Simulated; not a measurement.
**LuBi (rocksalt structure), explained**

Method: r²SCAN, scalar-relativistic; no spin polarisation; PAW, 500 eV, Γ-centred 10×10×10 mesh, 0.05 eV Gaussian smearing; PAW files: the program's generated set soft_2.

The cell was built from a prototype; rock salt is the usual structure of such lanthanide and actinide compounds.

The relaxed structure (symmetry read at 0.01 Å). Symmetry: Fm-3m, No. 225, cubic system. The conventional cell has a = 6.203 Å, b = 6.203 Å, c = 6.203 Å, α = 90.00°, β = 90.00°, γ = 90.00°. Lu (site symmetry m-3m) has 6 Bi at 3.10 Å as nearest neighbours. Bi (site symmetry m-3m) is surrounded by 6 Lu at 3.10 Å. (Shells end 15 % past the nearest neighbour.)

Results at this level of theory:

| Property | Result |
| --- | --- |
| Volume | 29.83 Å³/atom |
| Band gap | zero (metallic) |
| Density of states at the Fermi level | 0.10 states/(eV·atom) (so small a value isn't resolved on this mesh) |
| Bader charges | Lu 1.67; Bi -1.67 e |
| f electrons (orthogonalised atomic orbitals) | Lu 14.00 |
| Formation energy from the elements (0 K, uncorrected) | -0.92 eV/atom |
| Bulk modulus (Birch–Murnaghan) | 61 GPa |

Q: Should it be a metal or an insulator?

A: Formal charges Lu³⁺, Bi³⁻ balance and leave closed shells on every ion, yet the run finds no gap: the anions' valence bands overlap the cations' empty bands by 1.0 eV on the mesh. A better functional would shrink the overlap, but with one this large it would likely leave a semimetal or metal.

Q: How ionic is it?

A: Bader charges against formal ones: Lu +1.67 (+3), Bi −1.67 (−3). The cations give up 56 % of the formal charge; Bader charges stay under formal ones because the anions' density reaches into the cations' basins, the more so the higher the formal charge and the softer the anion.

Q: How stiff is it, in energy terms?

A: B0·V0 = 61.2 GPa × 29.83 Å³ = 11.39 eV/atom sets the scale: near the minimum ΔE ≈ ½ B0 V0 x², with x = V/V0 − 1, and a pressure of 0.6 GPa squeezes the volume by about 1 %. At the ends of the curve: x = −4.0 % predicts 9.1 meV/atom and the run gives 9.8; x = +7.0 % predicts 27.9 meV/atom and the run gives 24.9. The curve is steeper than the parabola on the compressed side and flatter on the expanded side: the bulk modulus rises with pressure.

These numbers lack spin–orbit coupling.

Timing: 6 of the runs behind this (r2SCAN single point; inputs of 2 atoms) took 5.4 to 25 s of wall time each (median 6.4 s), on 2 threads of Arm Neoverse V1. Launch command: `dft run input.yaml --threads 2 --pin off --max-ram 2662MiB --backend cpu --events-out ev --progress --plain --runs-dir out`. The hosts were shared, so the times are rough. The program was a development build.
